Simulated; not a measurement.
**Structure optimisation: rubidium, dhcp**

Level of theory: DFT, RPBE, plane waves (420 eV) with PAW, scalar-relativistic. The PAW files were generated under PBE, with cores re-solved for the functional.

k-point mesh 7×7×2, Fermi-Dirac smearing 0.1 eV, no spin polarisation. Cell and atoms relax.

Starting structure:

```yaml
crystal:
  lattice:
    - [4.97566, 0.00000, 0.00000]
    - [-2.48783, 4.30905, 0.00000]
    - [0.00000, 0.00000, 16.25051]
  atoms:
    - { symbol: Rb, position: [0.00000, 0.00000, 0.00000] }
    - { symbol: Rb, position: [0.00000, 0.00000, 0.50000] }
    - { symbol: Rb, position: [0.33333, 0.66667, 0.25000] }
    - { symbol: Rb, position: [0.66667, 0.33333, 0.75000] }
```

What cell does the relaxation end in?

P6_3/mmc with a = 5.206 Å, c = 17.183 Å (c/a = 3.300); 100.84 Å³ per atom against 87.10 at the start (15.8 %).

How much energy does the relaxation gain?

18.1 meV per atom.

Path of the relaxation (the plane waves are chosen anew near the end, which can shift the energy a little):

```csv
step,E − E(final) (meV/atom),V (Å³/atom),P (GPa),max force (eV/Å)
0,18.06,87.104,0.46,0.000
1,14.00,88.625,0.39,0.000
2,0.39,98.954,0.05,0.000
3,0.02,100.841,0.01,0.000
4,0.00,100.841,0.01,0.000
```

The RPBE relaxation behind this (4 atoms in its input) took 24 s of wall time on 2 threads of Arm Neoverse N1. The host was shared, and the program was a development build.
